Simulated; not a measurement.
## Co3Si5Ru2: rattling a relaxed structure

The structure comes from a generated guess, relaxed at this level; another structure or a mixture of phases may lie lower.

All numbers below come from an electronic-structure code, DFT PBE, scalar-relativistic, plane waves, PAW. Settings: cutoff 420 eV, Γ-centred mesh 14×14×4 on the computed 10-atom cell, Gaussian smearing of 0.10 eV; collinear spin from starting moments 0.6 0.6 0.6 0.0 0.0 0.0 0.0 0.0 0.0 0.0 μB.

The cell below (10 atoms, space group P4/mmm (No. 123)) is relaxed within its symmetry.

```yaml
crystal:
  lattice:
    - [2.89538, 0.00000, 0.00000]
    - [0.00000, 2.89538, 0.00000]
    - [0.00000, 0.00000, 13.77536]
  atoms:
    - { symbol: Co, position: [0.00000, 0.00000, 0.68987] }
    - { symbol: Co, position: [0.00000, 0.00000, 0.31013] }
    - { symbol: Co, position: [0.00000, 0.00000, 0.50000] }
    - { symbol: Si, position: [0.50000, 0.50000, 0.78478] }
    - { symbol: Si, position: [0.50000, 0.50000, 0.00000] }
    - { symbol: Si, position: [0.50000, 0.50000, 0.21522] }
    - { symbol: Si, position: [0.50000, 0.50000, 0.40510] }
    - { symbol: Si, position: [0.50000, 0.50000, 0.59490] }
    - { symbol: Ru, position: [0.00000, 0.00000, 0.89233] }
    - { symbol: Ru, position: [0.00000, 0.00000, 0.10767] }
```

For the test it was strained at random (σ = 1.5 % a component), the atoms were moved at random (σ = 0.10 Å), and all was relaxed again on a coarse 8×8×2 mesh (in the run’s order of axes) with 0.20 eV smearing, with no symmetry imposed.

Question: What happens?

Answer: It returns, within 1 meV/atom of the unmoved cell on that mesh and with the same symmetry when read at 0.1 Å. No instability shows in this cell; modes of other wave vectors, which need another repeat, aren't tested.

Wall-clock times with 10 atoms in the input, where recorded: PBE single point, 4.3 s; PBE cell relaxation (2 runs), 2.7 to 8.4 min each. They ran on 4 threads of AMD EPYC 7R43 (Zen 3). Launch command: `dft run input.yaml --threads 4 --pin off --max-ram 8192MiB --backend cpu --events-out ev --progress --plain --runs-dir out`. The times give a sense of scale, and aren't a controlled comparison. The hosts were shared, so the times are rough. The program was a development build.
